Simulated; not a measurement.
Calculated Mo-97 nuclear quadrupole resonance for Si₃Mo₅

Cell: a Materials Project structure (computed, not necessarily an observed phase), ions relaxed with PBE at fixed cell.

Space group I4/mcm (No. 140); a = 9.6460, c = 4.8971 Å.

```
site  Wyckoff  site symmetry       x       y       z
 Si1       8h           m.2m  0.1674  0.3326  0.0000
 Si5       4a            422  0.0000  0.0000  0.2500
 Mo7      16k            m..  0.7242  0.4234  0.0000
Mo15       4b           -42m  0.5000  0.0000  0.7500
```

One atom of each set is listed; the run and its k-mesh use a cell of 16 atoms with edges of 7.25, 7.25, 7.25 Å.

Level of theory: DFT, r2SCAN, plane waves and PAW (field gradients read without the response of the frozen cores, which leaves them typically 4 to 6 % off), scalar-relativistic, 500 eV cutoff, Γ-centred 8×8×8 k-points, Fermi–Dirac smearing 0.05 eV.

Mo-97: I = 5/2, Q = 255.0 mb (year-2017 value). Static lattice, zero field.

Sites with a gradient: Mo7 (8 atoms; 6 Si at 2.53–2.80 Å, 9 Mo at 2.72–3.23 Å); Mo15 (2 atoms; 10 Mo at 2.45–3.02 Å, 4 Si at 2.59 Å).

Question: The simulated spectrum has lines at 1.64, 3.28, 5.87, 7.00, 12.9 MHz. Sort them into the sets that belong together, and say which site each set most likely comes from.

Answer: For I = 5/2 and η = 0 the lines are 3|C_Q|/20 and twice that; η pulls their ratio below 2. At large η the states mix, and weaker lines appear at sums of the main ones; lines under 5 % of the strongest are left out. Mo7: 5.87, 7.00, 12.9 MHz (|C_Q| = 25.6 MHz, η = 0.79). Mo15: 1.64, 3.28 MHz (|C_Q| = 10.9 MHz, η = 0.00).

The sites follow from the calculation. An axis of threefold or higher order runs through Mo15, so V_zz lies along it and η is zero.

The run finds no gap above 0.1 eV (a metal, or nearly one), so the gradients can move by 10 % or more with the k-mesh. Without spin–orbit coupling (the program notes it for Mo) the gradients can shift by some per cent, and by up to a factor of two, as the program warns.

The run took 1.8 min of wall time (1.8 min of CPU time) and 1.7 GiB at its peak, on 1 thread of Intel Xeon 6975P-C (Granite Rapids) (x86_64; 16 cores open to the job, memory cap 3.0 GiB, no GPU), a shared host with a load of 1.0 a core.
